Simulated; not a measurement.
# Ca2RhO3: input and output

input.yaml

```yaml
crystal:
  lattice:
    - [2.41273, 2.275121, 0.0]
    - [2.41273, -2.275121, 0.0]
    - [1.53269, 0.0, -10.71561]
  atoms:
    - { symbol: Rh, position: [0.702, 0.702, 0.495] }
    - { symbol: O, position: [0.183, 0.183, 0.503] }
    - { symbol: O, position: [0.837, 0.837, 0.323] }
    - { symbol: Ca, position: [0.312, 0.312, 0.273] }
    - { symbol: Ca, position: [0.182, 0.182, 0.719] }
    - { symbol: O, position: [0.718, 0.718, 0.662] }
  symmetry: { tolerance: 0.0003 }
kpoints:
  mp_grid: { grid: [9, 9, 3], shift: [0, 0, 0] }
  band_path:
    path:
      - [0.0, 0.0, 0.0]
      - [0.47684381, -0.47684381, 0.0]
      - [-0.47684381, -0.52315619, 0.0]
      - [-0.5, -0.5, 0.0]
      - [0.0, 0.0, 0.0]
      - [-0.5, -0.5, -0.5]
      - [-0.46252553, -0.53747447, -0.5]
      - [0.46252553, -0.46252553, -0.5]
      - [0.0, 0.0, -0.5]
      - [0.0, 0.0, 0.0]
      - [0.0, -0.5, -0.5]
    npoints: 6
magnetization:
  spin_polarized: false
scf:
  occupations: { method: methfessel_paxton, width: 0.2553 }
  lower_state_search: "off"
  max_iter: 200
hamiltonian:
  pseudopotentials: { kind: paw }
  xc: r2scan
basis:
  ecutwfc: 500
  fft_grid_basis: typed
output:
  forces: true
  stress: true
  eigenvalues: true
  bader: true
  populations: true
  elf: true
  write_potential: true
  volumetric_format: npy
  dos:
    e_range: [-12, 8]
    de: 0.05
    projected: { site_lists: { Ca: [Ca], O: [O], Rh: [Rh] } }
  write_density: true
checkpoint:
  read: saved_state
```

Run as

```sh
dft run input.yaml --threads 1 --pin off --max-ram 2560MiB --backend cpu --events-out ev --progress --plain --runs-dir out
```

The saved state is an earlier solution for the same cell, perhaps on another mesh. 

Parts of the output:

```
SCF iter   1: F=—  Δρ=6.84e-3  dr2=5.69e-2  dr2_τ=4.27e-2
SCF iter   2: F=—  S|Δr|=    0.00e0  Δρ=2.04e-3  dr2=3.41e-3  dr2_τ=5.15e-4
SCF iter   3: F=—  S|Δr|=    0.00e0  Δρ=8.85e-4  dr2=8.65e-4  dr2_τ=4.47e-5
SCF iter   4: F=—  S|Δr|=    0.00e0  Δρ=4.96e-4  dr2=4.76e-4  dr2_τ=9.88e-6
SCF iter   5: F=—  S|Δr|=    0.00e0  Δρ=2.95e-4  dr2=8.18e-5  dr2_τ=2.68e-6
SCF iter   6: F=—  S|Δr|=    0.00e0  Δρ=1.63e-4  dr2=1.98e-5  dr2_τ=1.22e-6
SCF iter   7: F=—  S|Δr|=    0.00e0  Δρ=2.37e-5  dr2=8.41e-7  dr2_τ=4.94e-8
SCF iter   8: F=—  S|Δr|=    0.00e0  Δρ=9.02e-6  dr2=1.27e-7  dr2_τ=6.68e-9
SCF iter   9: F=-11766.5441 eV  S|Δr|=    0.00e0  Δρ=3.06e-6  dr2=2.15e-8  dr2_τ=4.46e-10
Free energy (F): -11766.5441 eV
Harris-Foulkes:  -11766.5441 eV  (|F-HF|=8.70e-9)
Internal energy: -11766.5714 eV  (E = F + TS)
E sigma→0 (E₀):  -11766.5509 eV
Entropy (-TS):   0.0273 eV (4.543 meV/atom)
Fermi energy:    7.0980 eV
--- Per-component energies (eV) ---
  E_band       = -703.0409
  E_kinetic    = 1659.5886
  E_local      = -12973.2552  (includes V_loc(G=0)·N_el)
  E_nonlocal   = 627.9459
  E_hartree    = 5722.3953
  E_xc         = -710.0316
  E_vxc        = -1017.8359  (∫ρ·V_xc dr)
  E_paw        = -5812.5057  (= ΣΔE_a)
  E_vpaw       = -508.9567  (= ΣTr[D̂ρ^β])
  E_aug_tail   = 0.0037  (compensation charges beyond the density's cutoff)
  E_vtau       = 64.6935  (kinetic-family band-sum trace: ∫τ·v_τ [+ j·A + Jᵃ·Aᵃ] dr)
  E_ewald      = -279.8051
  E_core_change = -0.9071  (= ΣΔE_core)
  E_smearing   = 0.0273  (= −TS)
--- Forces (eV/Å), atoms counted from 1 ---
  atom   1  Rh    -0.4124     0.0000     1.1621
  atom   2  O      0.7788     0.0000     0.4761
  atom   3  O     -0.2820     0.0000     4.8159
  atom   4  Ca     0.1114     0.0000    -1.7577
  atom   5  Ca    -0.1427     0.0000     1.7505
  atom   6  O     -0.0531     0.0000    -6.4469
--- Stress (GPa, compression-positive) ---
       -6.2027       0.0000       0.1430
        0.0000      -5.0173       0.0000
        0.1430       0.0000      14.3584
  P = ⅓ Tr σ = 1.0461 GPa (10.461 kbar)
--- Bader charges: 6 sites ---
  site symbol  charge [e]  shift [e]
     0     Rh      1.1323     0.0021
     1      O     -1.0727     0.0028
     2      O     -1.4352     0.0011
     3     Ca      1.4208     0.0005
     4     Ca      1.3634     0.0005
     5      O     -1.4087     0.0027
```

Absolute energies hang on the potentials; compare differences alone.

Origin: a known structure type with other elements, at an estimated volume, so it need not be a known compound. Caveats: many states at the Fermi level without spin polarisation, so a magnetic state may lie lower; atoms or cell far from equilibrium; wide smearing.

Run time: the run behind this (6 atoms in its input) took 2.4 min of wall time on one thread (processor not recorded). The program was a development build.
